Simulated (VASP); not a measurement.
# LiCl: band structure

LiCl, Fm-3m (no. 225), 2 atoms in the cell. SCAN; PAW potentials Cl, Li_sv (PBE set).

What the run is for: bands; k points a path segment: 32; Route: KPOINTS_OPT.

## Input

INCAR:
```
SYSTEM = LiCl
METAGGA = SCAN ; ISMEAR = 0
SIGMA = 0.03 ; LWAVE = .FALSE.
LCHARG = .FALSE. ; NBANDS = 17
PREC = Accurate ; LASPH = .TRUE.
LREAL = .FALSE. ; ALGO = Normal
EDIFF = 1E-7 ; NELM = 120
GGA_COMPAT = .FALSE. ; ENCUT = 800
EFERMI = MIDGAP ; LMIXTAU = .TRUE.
```

KPOINTS:
```
Automatic mesh
0
Gamma
  9 9 9
  0 0 0
```

KPOINTS_OPT:
```
path GXWKGLUWLK,UX
32
line-mode
reciprocal
 0.0000000000  0.0000000000  0.0000000000  G
 0.5000000000  0.0000000000  0.5000000000  X

 0.5000000000  0.0000000000  0.5000000000  X
 0.5000000000  0.2500000000  0.7500000000  W

 0.5000000000  0.2500000000  0.7500000000  W
 0.3750000000  0.3750000000  0.7500000000  K

 0.3750000000  0.3750000000  0.7500000000  K
 0.0000000000  0.0000000000  0.0000000000  G

 0.0000000000  0.0000000000  0.0000000000  G
 0.5000000000  0.5000000000  0.5000000000  L

 0.5000000000  0.5000000000  0.5000000000  L
 0.6250000000  0.2500000000  0.6250000000  U

 0.6250000000  0.2500000000  0.6250000000  U
 0.5000000000  0.2500000000  0.7500000000  W

 0.5000000000  0.2500000000  0.7500000000  W
 0.5000000000  0.5000000000  0.5000000000  L

 0.5000000000  0.5000000000  0.5000000000  L
 0.3750000000  0.3750000000  0.7500000000  K

 0.6250000000  0.2500000000  0.6250000000  U
 0.5000000000  0.0000000000  0.5000000000  X
```

POSCAR:
```
LiCl
1.0
    0.0000000000      2.5647700000      2.5647700000
    2.5647700000      0.0000000000      2.5647700000
    2.5647700000      2.5647700000      0.0000000000
Cl Li
1 1
Direct
    0.5000000000      0.5000000000      0.5000000000
    0.0000000000      0.0000000000      0.0000000000
```

Commands:
```
cat potpaw_PBE.64/Cl/POTCAR potpaw_PBE.64/Li_sv/POTCAR > POTCAR
mpirun -np 1 vasp_std > vasp.out
```

## Result

- Smallest gap over path and mesh (eV): 7.297
- Fermi level (eV): 3.812

Limits: SCAN gaps are mostly well below measured ones.

VASP 6.6.1 took 733 s on 1 core (Intel Xeon Platinum 8259CL @ 2.50GHz (Skylake/Cascade Lake)), a shared host.
